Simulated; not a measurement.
AlGaN₂ as one 4-atom ordering (R-3m) on the rocksalt lattice, relaxed with r2SCAN, was run in a plane-wave code under altered settings. All numbers are computed, without spin polarisation but where a row says otherwise.

```
Al Ga N
1.0
     1.46028    0.84309    4.77069
    -1.46028    0.84309    4.77069
     0.00000   -1.68618    4.77069
Al Ga N
1 1 2
Direct
  0.00000 0.00000 0.00000
  0.50000 0.50000 0.50000
  0.25340 0.25340 0.25340
  0.74660 0.74660 0.74660
```

The base run's other keys:
```yaml
kpoints:
  mp_grid: { grid: [4, 4, 4] }
hamiltonian:
  xc: hse06
scf:
  occupations: { method: fixed }
  n_extra_bands: 5
```

It takes 13 iterations with 675 plane waves at 420 eV and 13 k points, and leaves a mean stress of -1.59 GPa. The gap over this mesh is 3.826 eV. It ran on 4 threads of Arm Neoverse N1, on a shared host.

Outcomes, with energy and stress as changes against the base:

| setting | outcome | ΔF (meV/atom) | Δ mean stress (GPa) | gap on the mesh (eV) | iterations | wall time |
| --- | --- | --- | --- | --- | --- | --- |
| PBE hybrid, exx coeff 0.35, omega 0.3 1/Å | converged | – | -2.7 | 4.072 | 15 | 11 s |
| PBE hybrid, exx coeff 0.1, omega 0.1 1/Å | converged | – | +5.1 | 3.110 | 12 | 9.5 s |
| basis.ecutwfc: 500 | converged | -2.8 | 0.0 | 3.827 | 13 | 12 s |

A dash marks a value that wasn't obtained or can't be compared. Stress is positive in compression. The base took 10 s.

- PBE hybrid, exx coeff 0.35, omega 0.3 1/Å. That is 35 % exact exchange, screened with ω = 0.3 1/Å, against HSE06's 25 % screened at 0.208 1/Å. The mean stress moves by -2.7 GPa and the gap on the mesh by +0.247 eV (to 4.072). Totals of different functionals aren't comparable.
- PBE hybrid, exx coeff 0.1, omega 0.1 1/Å. That is 10 % exact exchange, screened with ω = 0.1 1/Å, against HSE06's 25 % screened at 0.208 1/Å. The mean stress moves by +5.1 GPa and the gap on the mesh by -0.715 eV (to 3.110). Totals of different functionals aren't comparable. The program warns that on this mesh the truncation of the exchange isn't bounded, so part of the change can be an error of the mesh.
- basis.ecutwfc: 500. 893 plane waves in place of 675. The free energy moves by -2.8 meV an atom, the mean stress by 0.0 GPa and the gap on the mesh by +0.001 eV (to 3.827). The base cutoff was converged to that degree.

The stress of a hybrid is loosely converged in these runs.

The meshes of the hybrids are coarse, so their gaps aren't converged to the digits shown.
